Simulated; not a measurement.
# Ga2BAs3: a closer look at a trial structure

The task, for Ga2BAs3: compute bands, density of states and charges.

Method: DFT PBE, scalar-relativistic, plane waves, PAW.

1 further run of the same task is left out (set aside as unsound or not needed).

## 1. Starting point

Symmetry: P4/mmm, No. 123, tetragonal system. Conventional cell: a = 3.025 Å, b = 3.025 Å, c = 12.287 Å, α = 90.00°, β = 90.00°, γ = 90.00°. Ga (site symmetry 4mm) has 4 As at 3.00 Å and 4 Ga at 3.03 Å as nearest neighbours. Around B (site symmetry 4/mmm) lie 8 As at 2.46 Å. Around As (site symmetry 4mm) lie 1 As at 2.45 Å and 4 B at 2.46 Å. As (site symmetry 4/mmm) has 8 Ga at 3.00 Å and 4 As at 3.03 Å as nearest neighbours.

Coordinates:

```cif
data_structure
_symmetry_space_group_name_H-M 'P4/mmm'
_symmetry_Int_Tables_number 123
_cell_length_a 3.0254
_cell_length_b 3.0254
_cell_length_c 12.2873
_cell_angle_alpha 90.000
_cell_angle_beta 90.000
_cell_angle_gamma 90.000
_cell_volume 112.46
loop_
_atom_site_label
_atom_site_type_symbol
_atom_site_symmetry_multiplicity
_atom_site_Wyckoff_symbol
_atom_site_fract_x
_atom_site_fract_y
_atom_site_fract_z
_atom_site_occupancy
Ga1 Ga 2 g 0.00000 0.00000 0.32909 1
B1 B 1 a 0.00000 0.00000 0.00000 1
As1 As 2 h 0.50000 0.50000 0.09951 1
As2 As 1 d 0.50000 0.50000 0.50000 1
```

It is the end of an earlier relaxation with the same method, from a database cell with other species swapped in; it is a trial structure. At a tolerance of 0.05 Å it has space group P4/mmm (No. 123); it has 18.74 Å³/atom, an uncorrected energy of +0.52 eV/atom over the elements.

## 2. Static run: bands, density of states and charges

Input file input.yaml:

```yaml
crystal:
  lattice:
    - [3.0253579756, 0.0, 0.0]
    - [0.0, 3.0253579756, 0.0]
    - [0.0, 0.0, 12.2873329161]
  atoms:
    - { symbol: Ga, position: [0.0, 0.0, 0.3290912282] }
    - { symbol: Ga, position: [0.0, 0.0, 0.6709087718] }
    - { symbol: B, position: [0.0, 0.0, 0.0] }
    - { symbol: As, position: [0.5, 0.5, 0.0995077717] }
    - { symbol: As, position: [0.5, 0.5, 0.5] }
    - { symbol: As, position: [0.5, 0.5, 0.9004922283] }
basis:
  ecutwfc: 420
kpoints:
  mp_grid: { grid: [12, 12, 4] }
  band_path:
    path:
      - [[0.0, 0.0, 0.0], [0.0, 0.5, 0.0], [0.5, 0.5, 0.0], [0.0, 0.0, 0.0], [0.0, 0.0, 0.5], [0.0, 0.5, 0.5], [0.5, 0.5, 0.5], [0.0, 0.0, 0.5]]
      - [[0.0, 0.5, 0.0], [0.0, 0.5, 0.5]]
      - [[0.5, 0.5, 0.0], [0.5, 0.5, 0.5]]
    npoints: 14
hamiltonian:
  xc: pbe
scf:
  occupations: { method: gaussian, width: 0.1 }
  n_extra_bands: 15
output:
  forces: true
  stress: true
  eigenvalues: true
  populations: true
  dos: { projected: true, de: 0.02, nscf_kmesh: { grid: [15, 15, 5] } }
  bader: true
  write_density: true
  write_potential: true
  elf: true
  volumetric_format: npy
```

The run is started by

```
$ dft run input.yaml --threads 1 --pin off --max-ram 2560MiB --backend cpu --events-out ev --progress --plain --runs-dir out
```

What it wrote:

```text
Warning: RAYON_NUM_THREADS=1 ignored (pool sized by the plan → 1); use --threads N
scf.n_extra_bands = 15 over 37 filled bands (N_el = 74.0): the run solves 52 bands
Engine: dft, x86_64-unknown-linux-gnu
Pseudopotentials: kind: paw
Pseudopotential: Ga, paw, valence charge 13, recommended cutoff 420 eV (normal), Ga.paw
Pseudopotential: B, paw, valence charge 3, recommended cutoff 420 eV (normal), B.paw
Pseudopotential: As, paw, valence charge 15, recommended cutoff 420 eV (normal), As.paw
Functional definition: PBE
  parameter kappa = 0.804
  parameter beta = 0.06672455060314922
  exchange = pbe_x(kappa = kappa, mu = beta*pi^2/3)
  correlation = pbe_c(beta = beta)
Crystal: 6 atoms, lattice volume = 112.463 Å³
Basis set: ecut = 420 eV, 2185 PW (Γ), exchange–correlation on 48×48×180 points (8 copies of the dense FFT grid, shifted against one another)
Bands: 52, of which v1, the nominal top of the filled ones, is band 37 counted from 1 (36 counted from 0)
Symmetry: 16 space group operations
Space group: P4/mmm (ITA 123), of the structure as read, at distance tolerance 4.8e-5 Å
k-points: 84 of 576
Non-local potential: Ga, projectors of the file, l = 0: 2, l = 1: 2, l = 2: 3, l = 3: 1
Non-local potential: B, projectors of the file, l = 0: 2, l = 1: 2, l = 2: 1
Non-local potential: As, projectors of the file, l = 0: 2, l = 1: 2, l = 2: 3, l = 3: 1
PAW form: soft (Blöchl's): semilocal exchange-correlation on the pseudo side does not see the compensation charge
PAW one-centre angular grid: Ga, 590 points (default); XC on 64 Gauss nodes
PAW one-centre angular grid: B, 110 points (default); XC on 64 Gauss nodes
PAW one-centre angular grid: As, 590 points (default); XC on 64 Gauss nodes
Initial density: superposition of atomic densities (neutral atoms: chi_scale 0, normalization atom), corrected by the library's trained network
Initial wavefunctions: pseudopotential atomic-orbital guess
Functional: x = pbe(κ = 0.804, μ = 0.2195149727645171), c = pbe(β = 0.06672455060314922)
SCF iter   1: F=—  HF=-22287.233084 eV  |F-HF|=—  |Δ(HF+E_count)|=         —  Δρ=3.04e-3  dr2=8.69e-2  ethr=1.77e-3  ⟨swp⟩=5.4  Hψ=16363  notcnv=0  defer=156
preconditioner: auto → Kerker (q_TF=auto, 2.544 Å⁻¹)  [metal: Δε(μ)=0.013 eV  Ē_g=14.855 eV  σ=0.100 eV  W_gap=0.07  n_scr=28 (ndim 8)  ℏωp=23.2 eV  f_vac=0.000  D(μ)=1.71/eV (n_scr^D=6)]
SCF iter   2: F=—  HF=-22287.228269 eV  |F-HF|=—  |Δ(HF+E_count)|=   4.82e-3  Δρ=1.83e-3  dr2=3.49e-2  ethr=1.17e-4  ⟨swp⟩=1.0  Hψ=5040  notcnv=0  defer=180
SCF iter   3: F=—  HF=-22287.227048 eV  |F-HF|=—  |Δ(HF+E_count)|=   1.22e-3  Δρ=1.20e-3  dr2=3.12e-3  ethr=4.72e-5  ⟨swp⟩=2.0  Hψ=4577  notcnv=0  defer=180
SCF iter   4: F=—  HF=-22287.225726 eV  |F-HF|=—  |Δ(HF+E_count)|=   1.32e-3  Δρ=4.02e-4  dr2=3.52e-4  ethr=4.22e-6  ⟨swp⟩=2.0  Hψ=5342  notcnv=0  defer=180
SCF iter   5: F=—  HF=-22287.225699 eV  |F-HF|=—  |Δ(HF+E_count)|=   2.74e-5  Δρ=1.26e-4  dr2=5.10e-5  ethr=4.75e-7  ⟨swp⟩=2.0  Hψ=5969  notcnv=0  defer=180
SCF iter   6: F=—  HF=-22287.225692 eV  |F-HF|=—  |Δ(HF+E_count)|=   6.66e-6  Δρ=8.08e-5  dr2=8.06e-6  ethr=6.90e-8  ⟨swp⟩=2.0  Hψ=6808  notcnv=0  defer=180
SCF iter   7: F=—  HF=-22287.225691 eV  |F-HF|=—  |Δ(HF+E_count)|=   1.80e-6  Δρ=2.74e-5  dr2=1.14e-6  ethr=1.09e-8  ⟨swp⟩=2.0  Hψ=5433  notcnv=0  defer=180
SCF iter   8: F=—  HF=-22287.225691 eV  |F-HF|=—  |Δ(HF+E_count)|=   1.59e-7  Δρ=7.24e-6  dr2=1.35e-7  ethr=1.55e-9  ⟨swp⟩=2.0  Hψ=5720  notcnv=0  defer=180
SCF iter   9: F=-22287.225691 eV  HF=-22287.225691 eV  |F-HF|=3.52e-8  |Δ(HF+E_count)|=   2.39e-8  Δρ=3.26e-6  dr2=2.86e-8  ethr=1.35e-10  ⟨swp⟩=12.5  Hψ=29002  notcnv=0
SCF 1 converged in 9 iterations: F = -22287.225691 eV  dr2 = 2.86e-8
NSCF: frozen V_eff on 129 k-points
NSCF: frozen V_eff on 108 k-points
SCF converged after 9 iterations
Free energy (F): -22287.225691 eV
Harris-Foulkes:  -22287.225691 eV  (|F-HF|=3.52e-8)
Internal energy: -22287.215407 eV  (E = F + TS)
E sigma→0 (E₀):  -22287.220549 eV
Entropy (-TS):   -0.010284 eV (-1.714 meV/atom)
Fermi energy:    10.005445 eV
--- Per-component energies (eV) ---
  E_band       = -778.347383
  E_kinetic    = 576.509667
  E_local      = -8878.672721  (includes V_loc(G=0)·N_el)
  E_nonlocal   = -1157.071794
  E_hartree    = 4589.467579
  E_xc         = -407.033797
  E_vxc        = -389.687029  (∫ρ·V_xc dr)
  E_paw        = -9549.319385  (= ΣΔE_a)
  E_vpaw       = -108.354912  (= ΣTr[D̂ρ^β])
  E_aug_tail   = -0.000210  (compensation charges beyond the density's cutoff)
  E_ewald      = -7461.094746
  E_smearing   = -0.010284  (= −TS)
  E_closure    = -0.000000  (closes the sum)
  Σ components = -22287.225691   (vs F -22287.225691, Δ=0.00e0)
--- Forces (eV/Å), atoms counted from 1 ---
  atom   1  Ga     0.00000000     0.00000000     0.00008230
  atom   2  Ga     0.00000000     0.00000000    -0.00008230
  atom   3  B     -0.00000000     0.00000000     0.00000000
  atom   4  As     0.00000000     0.00000000    -0.00205730
  atom   5  As     0.00000000    -0.00000000     0.00000000
  atom   6  As     0.00000000     0.00000000     0.00205730
  max |Σ_I F_I| component: 4.34e-19 eV/Å
--- Stress (GPa, compression-positive) ---
       -0.002341       0.000000       0.000000
        0.000000      -0.002341       0.000000
        0.000000       0.000000       0.004575
  P = ⅓ Tr σ = -0.0000 GPa (-0.000 kbar)
--- Band table (eV; the first three rows and the last of 84) ---
  k-point 0: bands = ["-26.4182", "-26.3611", "-26.3561", "-26.3561", "-26.3554", "-26.3259", "-26.3215", "-26.3141", "-26.3141", "-26.2962", "-25.8572", "-25.8270", "-25.7927", "-25.7927", "-25.7894", "-5.6409", "-4.9192", "-4.9187", "-4.8494", "-4.8392", "-4.7393", "-4.7393", "-4.7363", "-4.7363", "-4.6900", "-4.6899", "-3.1362", "-2.1170", "1.4861", "2.6243", "5.4551", "7.1542", "8.5435", "8.5435", "10.3881", "11.0758", "12.2169", "12.2169", "13.0048", "13.0048", "13.2082", "15.0741", "15.4163", "16.9960", "16.9960", "17.0364", "17.1566", "17.1566", "17.1673", "17.8496", "18.5707", "18.9612"]
  k-point 1: bands = ["-26.4182", "-26.3611", "-26.3561", "-26.3561", "-26.3554", "-26.3259", "-26.3215", "-26.3141", "-26.3141", "-26.2962", "-25.8572", "-25.8270", "-25.7927", "-25.7927", "-25.7894", "-5.6407", "-4.9192", "-4.9187", "-4.8511", "-4.8377", "-4.7393", "-4.7393", "-4.7363", "-4.7363", "-4.6900", "-4.6899", "-3.1420", "-2.1015", "1.3240", "3.0161", "4.8438", "7.8419", "8.5436", "8.5436", "10.1653", "10.7486", "12.2114", "12.2114", "13.0160", "13.0160", "13.2900", "15.4169", "15.4812", "16.7319", "16.7319", "16.8939", "17.1557", "17.5119", "17.5119", "17.7825", "18.6282", "18.8506"]
  k-point 2: bands = ["-26.4182", "-26.3611", "-26.3561", "-26.3561", "-26.3554", "-26.3259", "-26.3215", "-26.3141", "-26.3141", "-26.2962", "-25.8572", "-25.8270", "-25.7927", "-25.7927", "-25.7894", "-5.6405", "-4.9192", "-4.9187", "-4.8524", "-4.8365", "-4.7393", "-4.7393", "-4.7363", "-4.7363", "-4.6900", "-4.6899", "-3.1478", "-2.0860", "1.2027", "3.6692", "4.0607", "8.5436", "8.5436", "8.7246", "9.4583", "10.6250", "12.2061", "12.2061", "13.0272", "13.0272", "13.3391", "15.4175", "16.1172", "16.4968", "16.6086", "16.6086", "17.1445", "17.7416", "17.7572", "17.7572", "18.6915", "18.7093"]
  k-point 83: bands = ["-26.4028", "-26.3662", "-26.3662", "-26.3462", "-26.3402", "-26.3211", "-26.3211", "-26.3132", "-26.3095", "-26.2781", "-25.8452", "-25.8103", "-25.8011", "-25.8011", "-25.7727", "-4.8693", "-4.8605", "-4.8194", "-4.8194", "-4.8094", "-4.8094", "-4.7306", "-4.7217", "-4.6202", "-4.6201", "-0.9172", "1.5656", "2.3667", "3.2397", "3.2397", "4.8958", "6.1185", "6.1185", "7.3135", "7.3135", "7.6017", "8.0518", "8.4053", "9.4795", "9.7637", "9.7895", "9.7895", "11.9770", "11.9770", "12.5076", "13.4259", "13.4259", "13.4600", "14.1784", "17.1459", "18.0322", "18.9343"]
--- Löwdin populations: 6 sites ---
  site symbol       q [e]
     0     Ga     13.0571
     1     Ga     13.0571
     2      B      3.4801
     3     As     14.6390
     4     As     14.9186
     5     As     14.6390
  spilling = 0.002828 (of n_electrons = 74.000000)
--- Bader charges: 6 sites ---
  site symbol  charge [e]  shift [e]
     0     Ga      0.2295     0.0000
     1     Ga      0.2295     0.0000
     2      B     -0.2007     0.0004
     3     As      0.0793     0.0002
     4     As     -0.4167     0.0000
     5     As      0.0793     0.0002
  estimated error of the sums over rays = 4.3e-4 e
```

Wall time 1.9 min (1 thread of Intel Xeon at 2.70GHz, shared host); peak memory 0.77 GiB.

Per atom:

| atom | Löwdin electrons | Bader charge (e) | Bader volume (Å³) |
| --- | --- | --- | --- |
| Ga1 | 13.06 | +0.23 | 20.7 |
| Ga2 | 13.06 | +0.23 | 20.7 |
| B3 | 3.48 | -0.20 | 10.1 |
| As4 | 14.64 | +0.08 | 19.4 |
| As5 | 14.92 | -0.42 | 22.1 |
| As6 | 14.64 | +0.08 | 19.4 |

The Löwdin counts miss 0.21 of the 74 electrons, which the atomic orbitals do not span, so they are no charges.

bands.tsv at the labelled points (eV, zero at the Fermi level; the bands nearest the Fermi level):

| point | band 33 | band 34 | band 35 | band 36 | band 37 | band 38 | band 39 | band 40 |
| --- | --- | --- | --- | --- | --- | --- | --- | --- |
| Γ | -1.46 | -1.46 | 0.38 | 1.07 | 2.21 | 2.21 | 3.00 | 3.00 |
| X | -4.24 | -4.04 | -2.73 | -0.44 | 1.08 | 1.46 | 1.68 | 2.14 |
| M | -3.87 | -2.76 | -2.76 | -2.35 | -1.93 | -1.75 | -0.34 | -0.31 |
| Γ | -1.46 | -1.46 | 0.38 | 1.07 | 2.21 | 2.21 | 3.00 | 3.00 |
| Z | -1.46 | -1.28 | -0.55 | 0.62 | 2.20 | 2.20 | 3.02 | 3.02 |
| R | -4.67 | -3.30 | -2.26 | -1.34 | 0.15 | 2.14 | 2.17 | 2.79 |
| A | -3.89 | -2.69 | -2.69 | -2.40 | -1.95 | -1.60 | -0.53 | -0.24 |
| Z | -1.46 | -1.28 | -0.55 | 0.62 | 2.20 | 2.20 | 3.02 | 3.02 |
| X | -4.24 | -4.04 | -2.73 | -0.44 | 1.08 | 1.46 | 1.68 | 2.14 |
| R | -4.67 | -3.30 | -2.26 | -1.34 | 0.15 | 2.14 | 2.17 | 2.79 |
| M | -3.87 | -2.76 | -2.76 | -2.35 | -1.93 | -1.75 | -0.34 | -0.31 |
| A | -3.89 | -2.69 | -2.69 | -2.40 | -1.95 | -1.60 | -0.53 | -0.24 |

Counts of states by energy window (eV from the Fermi level), total and by projection:

```
from  to  total  Ga 4s  Ga 4p  B 2s  B 2p  As 4s  As 4p
  -8  -7   1.04   0.22   0.10  0.17  0.08   0.11   0.37
  -7  -6   1.75   0.52   0.20  0.13  0.10   0.16   0.63
  -6  -5   1.98   0.60   0.24  0.08  0.16   0.21   0.68
  -5  -4   2.46   0.40   0.28  0.12  0.27   0.23   1.14
  -4  -3   2.24   0.18   0.30  0.11  0.28   0.14   1.21
  -3  -2   2.96   0.39   0.48  0.08  0.29   0.16   1.51
  -2  -1   2.61   0.38   0.41  0.09  0.30   0.11   1.26
  -1   0   2.15   0.17   0.45  0.09  0.24   0.14   1.00
   0   1   2.45   0.12   0.79  0.11  0.26   0.12   0.97
   1   2   3.23   0.16   1.03  0.13  0.30   0.11   1.33
   2   3   3.34   0.13   0.91  0.16  0.40   0.09   1.45
   3   4   3.61   0.11   1.00  0.10  0.51   0.11   1.50
   4   5   3.48   0.10   1.18  0.09  0.52   0.07   1.20
   5   6   3.22   0.08   1.09  0.06  0.61   0.06   0.98
```

Below -8 eV lie 57 or so more states.

Density in a lattice plane of the grid's cell (edges 3.03 and 12.29 Å, at 0.000 of the third edge), which holds Ga and B.

Ten even steps from ' ' (0.05 e/Å³) to '@' (25.59 e/Å³):
```
            
            
            
            
            
**          
@@..      ..
            
            
            
            
            
@@..      ..
**          
            
            
            
            
            
            
```
Columns run along the first of these edges and rows up along the second, over one cell in 6 and 20 even steps from the bottom left corner. Atoms in the plane (fractional): Ga at (0.00, 0.33), Ga at (0.00, 0.67), B at (0.00, 0.00).

ELF in the same plane.

Ten even steps from '0' (0.02) to '9' (0.69):
```
895259
543334
001210
211011
554245
024442
124342
333233
123332
113431
123332
333233
124342
024442
554245
211011
001210
543334
895259
055155
```
Columns run along the first of these edges and rows up along the second, over one cell in 6 and 20 even steps from the bottom left corner. Atoms in the plane (fractional): Ga at (0.00, 0.33), Ga at (0.00, 0.67), B at (0.00, 0.00).

Both are smooth fields of the valence electrons: close to the nuclei they are not physical.

Maxima of ELF outside the ion cores: 0.77 beside As, off the lines to its neighbours, 1.0 Å from As; 0.73 on the B–As line, 0.8 Å from B; 0.68 in the shell around As, 0.8 Å from As.

## 3. The same system, input altered

Input file input.yaml:

```yaml
crystal:
  lattice:
    - [3.0253579756, 0.0, 0.0]
    - [0.0, 3.0253579756, 0.0]
    - [0.0, 0.0, 12.2873329161]
  atoms:
    - { symbol: Ga, position: [0.0, 0.0, 0.3290912282] }
    - { symbol: Ga, position: [0.0, 0.0, 0.6709087718] }
    - { symbol: B, position: [0.0, 0.0, 0.0] }
    - { symbol: As, position: [0.5, 0.5, 0.0995077717] }
    - { symbol: As, position: [0.5, 0.5, 0.5] }
    - { symbol: As, position: [0.5, 0.5, 0.9004922283] }
basis:
  ecutwfc: 420
kpoints:
  mp_grid: { grid: [12, 12, 4] }
hamiltonian:
  Xc: pbe
scf:
  occupations: { method: gaussian, width: 0.1 }
  max_iter: 50
output:
  forces: true
  eigenvalues: true
  stress: true
```

The run is started by

```
$ dft run input.yaml --threads 1 --pin off --max-ram 2560MiB --backend cpu --events-out ev --progress --plain --runs-dir out
```

What it wrote:

```text
Error: YAML parse error: error: line 18 column 3: unknown field `Xc`, expected one of xc, dispersion, noncollinear_xc, pseudopotentials, hubbard, deformation_potential_offset, integrals
  --> <input>:18:3
   |
16 |   mp_grid: { grid: [12, 12, 4] }
17 | hamiltonian:
18 |   Xc: pbe
   |   ^ unknown field `Xc`, expected one of xc, dispersion, noncollinear_xc, pseudopotentials, hubbard, deformation_potential_offset, integrals
19 | scf:
20 |   occupations: { method: gaussian, width: 0.1 }
   |
```

Run time: 0.04 s. Hardware: 1 thread of Intel Xeon at 2.70GHz, shared host; peak memory 0.026 GiB.

## 4. Diagnosis

Nothing was computed: the input was turned down at the start. Its message: «line 18 column 3: unknown field `Xc`, expected one of xc, dispersion, noncollinear_xc, pseudopotentials, hubbard, deformation_potential_offset, ...»

Look at the input: hamiltonian.Xc is pbe. The parser met a name that isn't among its keywords: a slip in spelling.

What to do: correct the name of the key.

## 5. What came out

| quantity | value |
| --- | --- |
| gap | none (metal) |
| states at the Fermi level | 1.95 per eV per cell |
| Bader charges | Ga +0.23, B -0.20, As -0.42 to +0.08 e |

It comes out metallic. Of the projected weight within 0.25 eV of the Fermi level, the largest part is As 4p (45 %) and Ga 4p (25 %). Bader charges reach 0.4 e, so charge transfer in this metal is moderate.
